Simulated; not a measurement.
The elements of this relaxed trial crystal are hidden behind letters.

```
lattice vectors (Å)
   4.1078    0.0000    0.0000
  -2.0539    3.5574    0.0000
   0.0000    0.0000    7.3004
fractional positions
X 0.6667 0.3333 0.0555
X 0.0000 0.0000 0.8348
X 0.3333 0.6667 0.9445
X 0.0000 0.0000 0.1652
Z 0.3333 0.6667 0.3338
Z 0.6667 0.3333 0.6662
```

Theory: DFT PBE, scalar-relativistic, plane waves, PAW. Plane waves to 420 eV, a 12×12×6 mesh through Γ for the 6-atom cell and 0.10 eV Gaussian smearing; no spin polarisation.

| Quantity | Value |
| --- | --- |
| Space group | P-3m1 (No. 164) |
| Conventional cell | a = 4.108 Å, c = 7.300 Å |
| Volume per atom | 17.78 Å³ |
| Density | 7.65 g/cm³ |
| Formation energy | +0.10 eV/atom |
| Gap on the 12×12×6 mesh of the 6-atom cell | 0 eV (a metal) |

Energies are uncorrected and count from the elements' standard states at the same level.

Question: X is a d-block element of period 4 and Z is a p-block element of period 5. Which elements are they?

Answer: X = Cu, Z = Sn, so the formula is Cu2Sn. Density times volume gives a mean mass of 7.65 × 17.78/1.6605 = 81.9 u per atom, and this set has 81.9 u. Cu on its first site is surrounded by 6 Cu at 2.50–2.51 Å, 1 Sn at 2.84 Å, 3 Cu at 2.87 Å and 3 Sn at 3.12 Å; around Cu on its second site lie 4 Cu at 2.41–2.50 Å, 3 Sn at 2.67 Å and 3 Cu at 2.87 Å; around Sn lie 3 Cu at 2.67 Å, 1 Cu at 2.84 Å, 3 Cu at 3.12 Å and 3 Sn at 3.39 Å. Other sets within the hints have nearly the same mass, so mass alone doesn't settle it; this one was computed.

A structure relaxed within its symmetry needn't be a true minimum.

Wall-clock times with 6 atoms in the input, where recorded: PBE single point, 3.1 s; PBE cell relaxation (2 runs), 2 to 3.2 min each. They ran on one thread of Intel Xeon 6975P-C (Granite Rapids). Launch command: `dft run input.yaml --threads 1 --pin off --max-ram 2560MiB --backend cpu --events-out ev --progress --plain --runs-dir out`. The times give a sense of scale, and aren't a controlled comparison. The hosts were shared, and the program was a development build.
